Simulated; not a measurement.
6 insulators and semiconductors (one withheld from the table), relaxed with r2SCAN and computed, in order of their electronic dielectric constant. No spin polarisation and no zero-point or thermal motion.

| solid | mean ε∞, r2SCAN | gap, r2SCAN (eV) | gap, HSE06 (eV) | gap, PBE0 (eV) | PBE0 − HSE06 (eV) |
| --- | --- | --- | --- | --- | --- |
| RbBr (rocksalt) | 2.4 | 4.89 | 5.44 | 6.16 | +0.72 |
| Rb₂S (antifluorite) | 3.0 | 2.36 | 2.92 | 3.62 | +0.70 |
| BaTiO₃ (cubic perovskite) | 6.0 | 2.17 | 3.21 | 3.95 | +0.74 |
| YN (rocksalt) | 9.6 | 0.58 | 1.09 | 1.76 | +0.67 |
| PbSe (rocksalt) | 17.0 | 0.66 | 0.79 | 1.34 | +0.55 |

Problem. AgBr (rocksalt) has a = 5.785 Å and an r2SCAN gap of 1.29 eV. Estimate its row.

Solution.
```tsv
solid	mean ε∞, r2SCAN	gap, r2SCAN (eV)	gap, HSE06 (eV)	gap, PBE0 (eV)	PBE0 − HSE06 (eV)
AgBr (rocksalt)	5.2	1.29	2.03	2.69	+0.66
```

HSE06 opens the r2SCAN gap by 0.13 to 1.03 eV; the correlation with 1/ε∞ is 0.21, and six solids can't settle a trend.

Spin-orbit coupling is left out; in compounds of Pb, Bi, Tl or Hg it can lower a gap by up to about 1 eV, split its edges or invert the bands.

The meshes of the hybrids are coarse, so their gaps aren't converged to the digits shown.

Run times: 44 timed runs behind this (inputs of 2 to 5 atoms) took 0.74 s to 1.8 min of wall time each (median 11 s), on 2 to 4 threads of various AMD EPYC, Arm Neoverse and Intel Xeon processors (where recorded), plus one NVIDIA H100 GPU for 2 of the runs. Some hosts were shared, and the program was a development build.
